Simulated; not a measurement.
**Every step of a relaxation of ZrIr$_{3}$**

DFT, PBE, all-electron LAPW, non-relativistic; a Γ-centred 9×9×9 k mesh, Fermi–Dirac smearing of 0.05 eV, no spin polarisation. The run relaxes cell and atoms at a target pressure of 0 GPa.

Command: `dft run input.yaml --threads 2 --pin off --max-ram 6144MiB --backend cpu --events-out ev --progress --plain --runs-dir out` It took 3.6 min on 2 threads of Arm Neoverse V1, with other jobs on the host, peak memory 0.86 GiB.

```yaml
crystal:
  lattice:
    - [3.9765312519, 0.0, 0.0]
    - [0.0, 3.9765312519, 0.0]
    - [0.0, 0.0, 3.9765312519]
  atoms:
    - { symbol: Zr, position: [0.0, 0.0, 0.0] }
    - { symbol: Ir, position: [0.0, 0.5, 0.5] }
    - { symbol: Ir, position: [0.5, 0.0, 0.5] }
    - { symbol: Ir, position: [0.5, 0.5, 0.0] }
kpoints:
  mp_grid: { grid: [9, 9, 9] }
scf:
  occupations: { method: fermi_dirac, width: 0.05 }
hamiltonian:
  xc: pbe
  pseudopotentials:
    kind: all_electron
    lapw: { basis_error: 0.0005 }
    relativity: none
output:
  forces: true
  stress: true
  eigenvalues: true
relax:
  f_tol: 0.005
  max_steps: 20
  cell: {}
```

Each step lists its free energy a cell above the last geometry, the pressure, the cell vectors (Å), and Cartesian positions (Å) with forces (eV/Å).

The first step:

```
step 1  dF = 387.12 meV  P = 22.6 GPa
  cell 3.9765 0.0000 0.0000  0.0000 3.9765 0.0000  0.0000 0.0000 3.9765
  Zr 0.0000 0.0000 0.0000   0.0000 0.0000 0.0000
  Ir 0.0000 1.9883 1.9883   0.0000 0.0000 0.0000
  Ir 1.9883 0.0000 1.9883   0.0000 0.0000 0.0000
  Ir 1.9883 1.9883 0.0000   0.0000 0.0000 0.0000
```

The symmetry of the start is kept and no stability test is made, so the end need not be the stable phase.

Q: Where does the relaxation end, and by which steps?

A: After 5 geometries, with conventional a, b, c = 4.099, 4.099, 4.099 Å, at 17.220 Å³/atom (+9.54 % against the start) in space group Pm-3m, with a shortest distance of 2.899 Å. The further steps:
```
step 2  dF = 96.85 meV  P = -8.59 GPa
  cell 4.1664 0.0000 0.0000  0.0000 4.1664 0.0000  0.0000 0.0000 4.1664
  Zr 0.0000 0.0000 0.0000   0.0000 0.0000 0.0000
  Ir 0.0000 2.0832 2.0832   0.0000 0.0000 0.0000
  Ir 2.0832 0.0000 2.0832   0.0000 0.0000 0.0000
  Ir 2.0832 2.0832 0.0000   0.0000 0.0000 0.0000
step 3  dF = 2.88 meV  P = -1.60 GPa
  cell 4.1105 0.0000 0.0000  0.0000 4.1105 0.0000  0.0000 0.0000 4.1105
  Zr 0.0000 0.0000 0.0000   0.0000 0.0000 0.0000
  Ir 0.0000 2.0552 2.0552   0.0000 0.0000 0.0000
  Ir 2.0552 0.0000 2.0552   0.0000 0.0000 0.0000
  Ir 2.0552 2.0552 0.0000   0.0000 0.0000 0.0000
step 4  dF = 0.00 meV  P = -0.06 GPa
  cell 4.0996 0.0000 0.0000  0.0000 4.0996 0.0000  0.0000 0.0000 4.0996
  Zr 0.0000 0.0000 0.0000   0.0000 0.0000 0.0000
  Ir 0.0000 2.0498 2.0498   0.0000 0.0000 0.0000
  Ir 2.0498 0.0000 2.0498   0.0000 0.0000 0.0000
  Ir 2.0498 2.0498 0.0000   0.0000 0.0000 0.0000
step 5  dF = 0.00 meV  P = 0.00 GPa
  cell 4.0992 0.0000 0.0000  0.0000 4.0992 0.0000  0.0000 0.0000 4.0992
  Zr 0.0000 0.0000 0.0000   0.0000 0.0000 0.0000
  Ir 0.0000 2.0496 2.0496   0.0000 0.0000 0.0000
  Ir 2.0496 0.0000 2.0496   0.0000 0.0000 0.0000
  Ir 2.0496 2.0496 0.0000   0.0000 0.0000 0.0000
step 6  dF = 0.00 meV  P = 0.00 GPa  (same geometry on a basis chosen anew; earlier energies don't compare to the last digit)
  cell 4.0992 0.0000 0.0000  0.0000 4.0992 0.0000  0.0000 0.0000 4.0992
  Zr 0.0000 0.0000 0.0000   0.0000 0.0000 0.0000
  Ir 0.0000 2.0496 2.0496   0.0000 0.0000 0.0000
  Ir 2.0496 0.0000 2.0496   0.0000 0.0000 0.0000
  Ir 2.0496 2.0496 0.0000   0.0000 0.0000 0.0000
```
